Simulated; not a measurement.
# Relaxing tin (bcc)

All numbers below come from DFT, r2SCAN, plane waves (500 eV) with PAW, scalar-relativistic. The PAW files were generated under PBE, with cores re-solved for the functional.

k-point mesh 12×12×12, Fermi-Dirac smearing 0.1 eV, no spin polarisation. Cell and atoms relax.

Starting structure:

```yaml
crystal:
  lattice:
    - [-1.9137253733, 1.9137253733, 1.9137253733]
    - [1.9137253733, -1.9137253733, 1.9137253733]
    - [1.9137253733, 1.9137253733, -1.9137253733]
  atoms:
    - { symbol: Sn, position: [0.0, 0.0, 0.0] }
hamiltonian:
  xc: r2scan
  pseudopotentials:
    kind: paw
    paw:
      Sn: "pseudopotentials/Sn.paw"
basis:
  ecutwfc: 500
  fft_grid_basis: typed
kpoints:
  mp_grid: { grid: [12, 12, 12], shift: [0, 0, 0] }
magnetization:
  spin_polarized: false
scf:
  occupations: { method: fermi_dirac, width: 0.1 }
relax:
  max_steps: 60
  f_tol: 0.01
  cell: {}
output:
  write_density: true
  write_potential: true
  elf: true
  volumetric_format: npy
```

The pressure at the start is -2.0 GPa. By how much does the volume change?

From 28.03 to 26.84 Å³ per atom, -4.2 %. The final cell has a = 3.772 Å.

How much energy does the relaxation gain?

7.5 meV per atom.

Path of the relaxation (the plane waves are chosen anew near the end, which can shift the energy a little):

```tsv
step	E − E(final) (meV/atom)	V (Å³/atom)	P (GPa)	max force (eV/Å)
0	7.53	28.035	-1.97	0.000
1	-0.03	26.844	0.03	0.000
2	0.00	26.844	0.03	0.000
```

Time and hardware: the r2SCAN relaxation behind this took 13 s on one thread of Intel Xeon Platinum 8259CL (Skylake/Cascade Lake). Launch command: `dft run input.yaml --threads 1 --pin off --max-ram 3584MiB --backend cpu --events-out ev --progress --plain --runs-dir out`. The host was shared, and the program was a development build.
